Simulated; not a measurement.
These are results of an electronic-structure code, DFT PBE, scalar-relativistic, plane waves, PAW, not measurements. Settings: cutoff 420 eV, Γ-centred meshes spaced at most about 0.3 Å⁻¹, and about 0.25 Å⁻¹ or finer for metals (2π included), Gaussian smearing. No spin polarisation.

All energies are static (0 K, no zero-point motion).

Two relaxed structures of Li4ZrN2:

A.

```cif
data_structure
_symmetry_space_group_name_H-M 'P-3m1'
_symmetry_Int_Tables_number 164
_cell_length_a 3.3087
_cell_length_b 3.3087
_cell_length_c 9.0425
_cell_angle_alpha 90.000
_cell_angle_beta 90.000
_cell_angle_gamma 120.000
_cell_volume 85.73
loop_
_atom_site_label
_atom_site_type_symbol
_atom_site_symmetry_multiplicity
_atom_site_Wyckoff_symbol
_atom_site_fract_x
_atom_site_fract_y
_atom_site_fract_z
_atom_site_occupancy
Li1 Li 2 d 0.66667 0.33333 0.21975 1
Li2 Li 2 d 0.33333 0.66667 0.38710 1
Zr1 Zr 1 a 0.00000 0.00000 0.00000 1
N1 N 2 d 0.33333 0.66667 0.13758 1
```

B.

```cif
data_structure
_symmetry_space_group_name_H-M 'Cm'
_symmetry_Int_Tables_number 8
_cell_length_a 11.3652
_cell_length_b 3.6159
_cell_length_c 5.0240
_cell_angle_alpha 90.000
_cell_angle_beta 112.763
_cell_angle_gamma 90.000
_cell_volume 190.38
loop_
_atom_site_label
_atom_site_type_symbol
_atom_site_symmetry_multiplicity
_atom_site_Wyckoff_symbol
_atom_site_fract_x
_atom_site_fract_y
_atom_site_fract_z
_atom_site_occupancy
Li1 Li 2 a 0.63041 0.50000 0.12145 1
Li2 Li 2 a 0.53224 0.50000 0.48562 1
Li3 Li 2 a 0.97121 0.50000 0.87811 1
Li4 Li 2 a 0.87381 0.50000 0.23890 1
Zr1 Zr 2 a 0.77516 0.00000 0.70262 1
N1 N 2 a 0.93340 0.00000 0.06317 1
N2 N 2 a 0.78378 0.50000 0.51014 1
```

Problem. Which would you expect to be lower, and how large is the difference?

Solution. A is lower, by 83 meV/atom. A has space group P-3m1 (No. 164), 12.2 Å³/atom and no gap on its mesh; B has space group Cm (No. 8), 13.6 Å³/atom and a gap of 0.19 eV. Counting Li or Zr atoms around N (for each partner element, those within 1.25 times its shortest distance or 1.15 times the sum of covalent radii, where it is the nearest in units of that sum or under 1.3; a plus sign parts groups by distance over the sum of covalent radii; a slash parts the counts of unlike sites), A has N 7 and B has N 2+3/1+6. The denser one is the lower, and pressure would at first widen the difference. In A, Li on its first site has 3 N at 2.05 Å, 3 Li at 2.44 Å and 3 Zr at 2.76 Å; around Zr lie 6 N at 2.28 Å, 6 Li at 2.76 Å and 6 Zr at 3.31 Å; around N lie 3 Li at 2.05 Å, 1 Li at 2.26 Å and 3 Zr at 2.28 Å; 1 more site not described. In B, Li on its first site is surrounded by 2 N at 2.05–2.14 Å, 4 Li at 2.48–2.60 Å, 1 Li at 2.95 Å and 2 Zr at 3.28 Å; Zr has 3 N at 2.00–2.07 Å, 2 Li at 2.74 Å, 6 Li at 3.07–3.28 Å, 6 Li at 3.46–3.76 Å and 2 Zr at 3.62 Å; N on its first site is surrounded by 1 Li at 1.98 Å, 1 Zr at 2.00 Å and 5 Li at 2.14–2.23 Å; 4 more sites not described. Both come from invented guesses.

Kohn–Sham gaps at this level usually fall short of measured ones. Cells relaxed within their symmetry can be saddle points.
